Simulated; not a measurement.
Computed with an electronic-structure code, DFT PBE+D3(BJ), scalar-relativistic, plane waves, PAW. All cells share a 420 eV cutoff and Γ-centred k meshes spaced at most about 0.3 Å⁻¹ (about 0.25 or finer for metals, 2π included). No spin polarisation in the final relaxations.

Temperature and zero-point effects are left out. All come from trial cells, and lower structures may exist. The sheets are periodic along a and b; c holds vacuum.

Question: These unrelaxed guesses for CdTe are each relaxed within their symmetry. Order them by the energy at which they end, lowest first.
A.

```xyz
2
Lattice="3.1159 0.0000 0.0000 0.0000 3.1159 0.0000 0.0000 0.0000 18.0000" Properties=species:S:1:pos:R:3 pbc="T T F"
Cd    0.0000    0.0000    7.0575
Te    1.5580    1.5580   10.9425
```

B.

```xyz
2
Lattice="3.1159 0.0000 0.0000 0.0000 3.1159 0.0000 0.0000 0.0000 18.0000" Properties=species:S:1:pos:R:3 pbc="T T F"
Cd    0.0000    0.0000    7.0575
Te    0.0000    0.0000   10.9425
```

Answer: B (ends in p4mm, 0 meV/atom), A (ends in p4mm, 51 meV/atom). Even the lowest end lies +0.27 eV/atom against the elements.

Spin–orbit coupling, which can matter for Te, is left out. Cells relaxed within their symmetry can be saddle points. Some structure types and database cells were kept out of the candidates from the start, so a known form may be missing.

Of two of the runs behind this (PBE+D3(BJ) cell relaxation; inputs of 2 atoms), the shorter took 3.2 min of wall time and the longer 3.4 min, on one thread of Intel Xeon Platinum 8488C (Sapphire Rapids). Launch command: `dft run input.yaml --threads 1 --pin off --max-ram 2048MiB --backend cpu --events-out ev --progress --plain --runs-dir out`. The hosts were shared, so the times are rough. The program was a development build.
